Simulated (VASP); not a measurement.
A run of VASP 6.6.1 is set up as follows.

File INCAR:

```
ALGO = Normal
EDIFF = 1E-7
EDIFFG = -0.002
ENCUT = 520
IBRION = 2
ISIF = 3
ISMEAR = 0
LASPH = T
LCHARG = F
LREAL = F
LWAVE = F
NELM = 100
NSW = 80
PREC = Accurate
PSTRESS = 1125.0
SIGMA = 0.1
```

Contents of KPOINTS:

```
k-points
0
Gamma
  14 14 14
```

File POSCAR:

```
CdO                                     
1.0
    2.6346088113      0.0000000000      0.0000000000
    0.0000000000      2.6346088113      0.0000000000
    0.0000000000      0.0000000000      2.6346088113
  Cd              O             
     1     1
Direct
     0.0000000000000000    0.0000000000000000    0.0000000000000000
     0.5000000000000000    0.5000000000000000    0.5000000000000000
```

Potentials or basis: VASP PAW LDA potentials, release 64 (Cd, O).

Command:

```bash
$ cat potpaw_LDA.64/Cd/POTCAR potpaw_LDA.64/O/POTCAR > POTCAR
$ mpirun -np 1 vasp_std > vasp.out
```

(1) Estimate the relaxed cell.

(2) What does it give for the band gap on the k mesh?

(3) Predict the space group after relaxing (to 0.05 Å).

(4) What does it give for the relaxed volume?

## Answers

(1) a = 2.577 Å, b = 2.577 Å, c = 2.577 Å, α = 90.00°, β = 90.00°, γ = 90.00°.

(2) 0.20 eV, indirect (least direct gap 2.57 eV).

(3) Pm-3m (No. 221).

(4) 8.55 Å³/atom.

Caveat: the cell is relaxed towards a set pressure, so the enthalpy falls and the energy may rise.

The LDA cell relaxation behind this (2 atoms in its input) took 37 s of wall time on one MPI rank of Intel Xeon 6975P-C (Granite Rapids). The host was shared, so the time is rough.
